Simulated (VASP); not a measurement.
# NaI: G0W0 on PBE, by tags set and frequency points

NaI, Fm-3m (no. 225), 2 atoms in the cell. PBE, GW; PAW potentials I_GW, Na_sv_GW (PBE set).

| Tags set | Frequency points | Quasiparticle gap on the mesh (eV) | Gap of the starting point on the mesh (eV) | Quasiparticle gap at the zone centre (eV) | Starting gap at the zone centre (eV) | Correction of the gap between the band edges on the mesh (eV) |
|---|---|---|---|---|---|---|
| NOMEGA = 48, OMEGAMAX left out | 48 | 5.77 | 3.63 | 5.77 | 3.63 | 2.14 |
| NOMEGA = 48, OMEGAMAX = 30 | 48 | 5.73 | 3.63 | 5.73 | 3.63 | 2.10 |
| NOMEGA = 96, OMEGAMAX left out | 96 | 5.70 | 3.63 | 5.70 | 3.63 | 2.07 |
| NOMEGA = 96, OMEGAMAX = 30 | 96 | 5.69 | 3.63 | 5.69 | 3.63 | 2.05 |
| NOMEGA = 96, OMEGAMAX = 20 | 96 | 5.70 | 3.63 | 5.70 | 3.63 | 2.07 |
| NOMEGA = 96, OMEGAMAX = 60 | 96 | 5.73 | 3.63 | 5.73 | 3.63 | 2.10 |
| NOMEGA = 200, OMEGAMAX left out | 200 | 5.69 | 3.63 | 5.69 | 3.63 | 2.05 |
| NOMEGA = 200, OMEGAMAX = 30 | 200 | 5.69 | 3.63 | 5.69 | 3.63 | 2.05 |

Limits: spin-orbit coupling is left out, which can change the gap by several tenths of an eV or more with I; the gaps are those between levels on the mesh, so a band edge that lies off it isn't seen.

## Input of the first row

INCAR.step1:
```
PREC = Accurate
ENCUT = 450
ISMEAR = 0
SIGMA = 0.05
LASPH = T
LREAL = F
GGA = PE
ALGO = Normal
EDIFF = 1E-8
NELM = 150
LWAVE = T
LCHARG = F
KPAR = 4
```

INCAR.step2, as INCAR.step1 but for:
```
- ALGO = Normal
- NELM = 150
+ ALGO = Exact
+ NELM = 1
+ ISTART = 1
+ NBANDS = 236
+ LOPTICS = T
```

INCAR.step3:
```
PREC = Accurate
ENCUT = 450
ISMEAR = 0
SIGMA = 0.05
LASPH = T
LREAL = F
GGA = PE
ALGO = EVGW0
NBANDS = 236
NBANDSGW = 12
ENCUTGW = 130
NOMEGA = 48
PRECFOCK = Fast
ISTART = 1
LWAVE = F
LCHARG = F
NELMGW = 1
KPAR = 4
```

KPOINTS:
```
k-points
0
Gamma
  4 4 4
```

POSCAR:
```
NaI
1.0
    0.0000000000      3.2364000000      3.2364000000
    3.2364000000      0.0000000000      3.2364000000
    3.2364000000      3.2364000000      0.0000000000
I Na
1 1
Direct
    0.5000000000      0.5000000000      0.5000000000
    0.0000000000      0.0000000000      0.0000000000
```

Commands (each step's output is kept before the next begins):
```
cat potpaw_PBE.64/I_GW/POTCAR potpaw_PBE.64/Na_sv_GW/POTCAR > POTCAR
cp INCAR.step1 INCAR
mpirun -np 4 vasp_std > vasp.out
cp INCAR.step2 INCAR
mpirun -np 4 vasp_std > vasp.out
cp INCAR.step3 INCAR
mpirun -np 4 vasp_std > vasp.out
```

Changes of the last row against the first:
```
(step 3)
- NOMEGA = 48
+ NOMEGA = 200
+ OMEGAMAX = 30
```

VASP 6.6.1 took 108 s on 4 cores (Intel Xeon Platinum 8375C @ 2.90GHz (Ice Lake)), a shared host.
